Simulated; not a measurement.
Input and command of a calculation (plane waves; scalar-relativistic PAW potentials unless the input names others):

```yaml
crystal:
  lattice:
    - [4.1078765709, 0.0, 0.0]
    - [-2.0539382854, 3.557525466, 0.0]
    - [0.0, 0.0, 4.8585112623]
  atoms:
    - { symbol: Re, position: [0.0, 0.0, 0.0], spin: 2.0 }
    - { symbol: Re, position: [0.0, 0.0, 0.5] }
    - { symbol: Pd, position: [0.3333333333, 0.6666666667, 0.25] }
    - { symbol: Pd, position: [0.6666666667, 0.3333333333, 0.75] }
basis:
  ecutwfc: 420
kpoints:
  mp_grid: { grid: [12, 12, 10] }
hamiltonian:
  xc: pbe
scf:
  occupations: { method: gaussian, width: 0.1 }
  max_iter: 75
output:
  forces: true
  eigenvalues: true
  stress: true
```

```bash
dft run input.yaml --threads 1 --pin off --max-ram 2560MiB --backend cpu --events-out ev --progress --plain --runs-dir out
```

Problem. Will this input run?

Solution. The program refuses it, because of a moment without spin polarisation (crystal.atoms[0].spin: not typed → 2.0). Without that key it is accepted.

Abridged log:
```
Error: inconsistent input (magnetization.spin_polarized): false but per-atom `spin:`, `per_species`, `initial_magnetization`, `magnetic_field`, or `spin_locking` is set
```